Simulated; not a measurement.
How far is this TiW5C6 from the hull?

These are results of an electronic-structure code, DFT PBE, scalar-relativistic, plane waves, PAW, not measurements. Settings: cutoff 420 eV, Γ-centred meshes spaced at most about 0.3 Å⁻¹, and about 0.25 Å⁻¹ or finer for metals (2π included), Gaussian smearing. Spin is collinear in cells that carry moments; the others ran without spin or lost their moments.

Formation energies are uncorrected and refer to the elements' standard structures at the same level.

These are static total energies at zero pressure. Spin–orbit coupling, which can matter for W, is left out. The reference form of C is held partly by dispersion forces, which this level lacks. The magnetic state reached may not be the lowest.

The competitors are the elements and 8 reference phases of this chemical system (from databases or known types: Ti2C, Ti3C2, Ti8C5, TiC, TiW, TiWC2, W2C, WC), relaxed at the same level; other known phases may be missing.

The candidate was reached from: Ti and W ordered on tungsten carbide sites.

```yaml
crystal:
  lattice:
    - [2.93326, 0.00000, 0.00000]
    - [-1.46663, 2.54027, 0.00000]
    - [0.00000, 0.00000, 16.99799]
  atoms:
    - { symbol: Ti, position: [0.00000, 0.00000, 0.00000] }
    - { symbol: W, position: [0.00000, 0.00000, 0.83537] }
    - { symbol: W, position: [0.00000, 0.00000, 0.16464] }
    - { symbol: W, position: [0.00000, 0.00000, 0.33247] }
    - { symbol: W, position: [0.00000, 0.00000, 0.50000] }
    - { symbol: W, position: [0.00000, 0.00000, 0.66753] }
    - { symbol: C, position: [0.66667, 0.33333, 0.91436] }
    - { symbol: C, position: [0.66667, 0.33333, 0.08564] }
    - { symbol: C, position: [0.66667, 0.33333, 0.25009] }
    - { symbol: C, position: [0.66667, 0.33333, 0.41654] }
    - { symbol: C, position: [0.66667, 0.33333, 0.58346] }
    - { symbol: C, position: [0.66667, 0.33333, 0.74991] }
```

The lowest competing mixture at this composition:

| phase | space group | source | share of atoms | ΔE_f (eV/atom) |
| --- | --- | --- | --- | --- |
| TiC | Fm-3m (No. 225) | textbook type | 0.1667 | -0.831 |
| WC | P-6m2 (No. 187) | Materials Project | 0.8333 | -0.145 |

Task: What are the hull's energy here, the candidate's formation energy and its margin?

Result: The hull lies at -0.259 eV/atom, the weighted sum of the last column. The candidate has -0.147 eV/atom, which is 112 meV/atom above it (113 meV/atom from unrounded values). The candidate matches no cell in the subsets of the Crystallography Open Database and the Materials Project at hand. It is metastable at best. Whether it is a true minimum wasn't tested by phonons. It carries parallel moments up to 0.3 μB.
